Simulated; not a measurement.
Relaxed sheet of LaSeCl:

```
La Se Cl
1.0
     4.15964    0.00000    0.00000
    -2.07982    3.60236    0.00000
     0.00000    0.00000   32.00000
La Se Cl
1 1 1
Direct
  0.00000 0.00000 0.50245
  0.33333 0.66667 0.55268
  0.33333 0.66667 0.44487
```

Level of theory: DFT PBE+D3(BJ), scalar-relativistic, plane waves, PAW. Cutoff 420 eV; k points 9×9×1 on the computed 3-atom cell (Γ-centred); Gaussian smearing, width 0.02 eV; no spin polarisation. The sheet is isolated along c (Coulomb cut-off).

Atoms relax at each strain; gaps are the least on the k mesh and, where one was run, the band path; stress is positive in compression. Unstrained, the thickness is 3.450 Å; its gap was read on the k mesh alone and doesn't compare with the rows, so it is left out.

**Question.** How does it respond to biaxial strain?

**Answer.** 
| strain (%) | ΔE (meV/cell) | σxx (N/m) | σyy (N/m) | gap | thickness (Å) |
| --- | --- | --- | --- | --- | --- |
| -4 | 83.1 | 2.36 | 2.36 | 2.27 eV | 3.560 |
| -2 | 20.4 | 1.12 | 1.12 | 2.33 eV | 3.503 |
| +2 | 19.2 | -1.00 | -1.00 | 2.33 eV | 3.402 |
| +4 | 75.3 | -1.89 | -1.89 | 2.27 eV | 3.359 |
| +7 | 222.8 | -3.05 | -3.05 | 2.12 eV | 3.304 |

Spin-orbit coupling is left out, which matters for the bands of heavy elements. Empty f levels come out too low without a Hubbard U and can form the conduction band's edge or flat bands above it. The sheet is a generated trial structure of the 1H type, which may not exist.

The stresses at ±2 % give slopes of 53 (xx) and 53 N/m (yy), which are C11 + C12 and C22 + C12 of the sheet. The energy agrees: (ΔE₊ + ΔE₋)/(ε²·A) with A = 14.98 Å² is 106 N/m, against their sum of 106 N/m.

Wall times with 3 atoms in the input, where recorded: PBE+D3(BJ) cell relaxation, 19 s; PBE+D3(BJ) relaxation (5 runs), 31 to 52 s each. They ran on 2 threads of Arm Neoverse V1. Launch command: `dft run input.yaml --threads 2 --pin off --max-ram 5632MiB --backend cpu --events-out ev --progress --plain --runs-dir out`. The times give a sense of scale, and aren't a controlled comparison. The hosts were shared, so the times are rough. The program was a development build.
